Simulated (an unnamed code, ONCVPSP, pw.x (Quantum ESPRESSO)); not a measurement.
**From atom to crystal: ONCV potential for Cl (Z = 17)**

| Item | Value |
| --- | --- |
| Element | chlorine |
| Generator | ONCVPSP 4.0.1.1 (patched build) |
| Type | optimised norm-conserving Vanderbilt (ONCV) |
| Functional | PBE |
| Relativity | scalar-relativistic |
| Frozen core | [Ne] |
| Valence charge | 7 |
| Reference configuration | 3s2 3p5 |
| Partial waves | 3s: rc 1.10 bohr, ncon 3, nbas 6, qcut 8.8 1/bohr, 2 projectors, debl 3.3 Ha; 3p: rc 1.40 bohr, ncon 4, nbas 7, qcut 9.8 1/bohr, 1 projector; d scattering state at 0.15 Ha: rc 1.45 bohr, ncon 4, nbas 8, qcut 10.1 1/bohr, 2 projectors, debl 3.7 Ha |
| Local potential | polynomial inside 0.95 bohr (lpopt 5, dvloc0 -1 Ha) |
| Core correction | none |

Crystal test: fcc Cl in pw.x 7.5, no spin, 13³ k-points, Fermi–Dirac smearing 0.01 Ry, cutoffs 80/320 Ry. The reference is all-electron LAPW (unnamed code) with the same functional, mesh and smearing; V0 and B0 come from Birch–Murnaghan fits to the pressures at five volumes. Errors are pseudo minus all-electron; Δ is the rms difference of the E(V) curves that follow from these fits, minima aligned, over ±6 % about the mean V0. Mesh and smearing are coarse, so the numbers serve the comparison and aren't converged zero-temperature values; the lattice is a test structure that the element need not adopt.

All-electron: a0 = 4.429 Å (V0 = 21.72 Å³/atom), B0 = 26.9 GPa.

Task: How far does the potential miss the all-electron equation of state?

Result: mean pressure error (GPa): -19.60. The pressure does not cross zero within the volumes sampled, so no fit is given. This is a poor potential for the solid. The pseudo pressure rises with volume over part of the range, a mechanical instability. Note: ghosts flagged at negative energy: s at -225.4 eV; no localised positive-energy state flagged. A true bound ghost makes a file unfit for plane-wave use.

```tsv
V (Å³/atom)	P all-electron (GPa)	P pseudo (GPa)
20.679	1.52	-20.27
21.223	0.66	-19.81
21.767	-0.06	-19.17
22.311	-0.67	-19.44
22.855	-1.19	-19.04
```

Task: At the middle volume, how do free energy and pressure move when the wave cutoff is lowered (ecutrho kept at four times it)?

Result:

| cutoff (Ry) | shift of F (meV/atom) | shift of P (GPa) |
| --- | --- | --- |
| 36 | +144035.0 | -2119.57 |
| 48 | +43701.5 | -1210.63 |
| 64 | +3634.4 | -239.59 |

Input at the middle volume:

```
&control
  calculation='scf', prefix='x', pseudo_dir='./', outdir='./tmp', tstress=.true., disk_io='none'
/
&system
  ibrav=0, nat=1, ntyp=1, ecutwfc=80, ecutrho=320, nbnd=11,
  occupations='smearing', smearing='fd', degauss=0.01
/
&electrons
  conv_thr=1e-09, mixing_beta=0.4, electron_maxstep=70
/
ATOMIC_SPECIES
Cl 1.0 Cl.UPF
CELL_PARAMETERS angstrom
  0.00000000 2.21610089 2.21610089
  2.21610089 0.00000000 2.21610089
  2.21610089 2.21610089 0.00000000
ATOMIC_POSITIONS crystal
Cl 0.0000 0.0000 0.0000
K_POINTS automatic
13 13 13 0 0 0
```

```bash
pw.x < Cl.scf.in > Cl.scf.out
```

Lines of the output:

```
Message from routine setup:
     using ibrav=0 with symmetry is DISCOURAGED, use correct ibrav instead
     lattice parameter (alat)  =       5.9225  a.u.
     unit-cell volume          =     146.8910 (a.u.)^3
     number of electrons       =         7.00
     number of Kohn-Sham states=           11
     kinetic-energy cutoff     =      80.0000  Ry
     charge density cutoff     =     320.0000  Ry
     scf convergence threshold =      1.0E-09
     Exchange-correlation= PBE
     number of k points=    84  Fermi-Dirac smearing, width (Ry)=  0.0100
     iteration #  1     ecut=    80.00 Ry     beta= 0.40
     total energy              =     -60.96537923 Ry
     estimated scf accuracy    <       7.23215794 Ry
     iteration #  2     ecut=    80.00 Ry     beta= 0.40
     total energy              =     -59.35422949 Ry
     estimated scf accuracy    <       2.32957164 Ry
     iteration #  3     ecut=    80.00 Ry     beta= 0.40
     total energy              =     -59.44688342 Ry
     estimated scf accuracy    <       0.05660259 Ry
     iteration #  4     ecut=    80.00 Ry     beta= 0.40
     total energy              =     -59.44820719 Ry
     estimated scf accuracy    <       0.00118298 Ry
     iteration #  5     ecut=    80.00 Ry     beta= 0.40
     total energy              =     -59.44835408 Ry
     estimated scf accuracy    <       0.00002200 Ry
     iteration #  6     ecut=    80.00 Ry     beta= 0.40
     total energy              =     -59.44835610 Ry
     estimated scf accuracy    <       0.00000141 Ry
     iteration #  7     ecut=    80.00 Ry     beta= 0.40
     total energy              =     -59.44835634 Ry
     estimated scf accuracy    <          5.4E-09 Ry
     iteration #  8     ecut=    80.00 Ry     beta= 0.40
     the Fermi energy is     4.5277 ev
!    total energy              =     -59.44835635 Ry
     estimated scf accuracy    <          2.1E-10 Ry
     smearing contrib. (-TS)   =      -0.00410098 Ry
     The total energy is F=E-TS. E is the sum of the following terms:
     one-electron contribution =     -35.33394482 Ry
     hartree contribution      =      11.27255945 Ry
     xc contribution           =      -8.56007906 Ry
     ewald contribution        =     -26.82279093 Ry
     convergence has been achieved in   8 iterations
          total   stress  (Ry/bohr**3)                   (kbar)     P=     -191.74
     Message from routine punch:
     Nothing written, as per user request (disk_io='none')
```

The run at the middle volume (84 k-points, 8 iterations) took about 39 s on one core of a shared host (Neoverse-N1, 64 threads, 126 GiB, load 44).
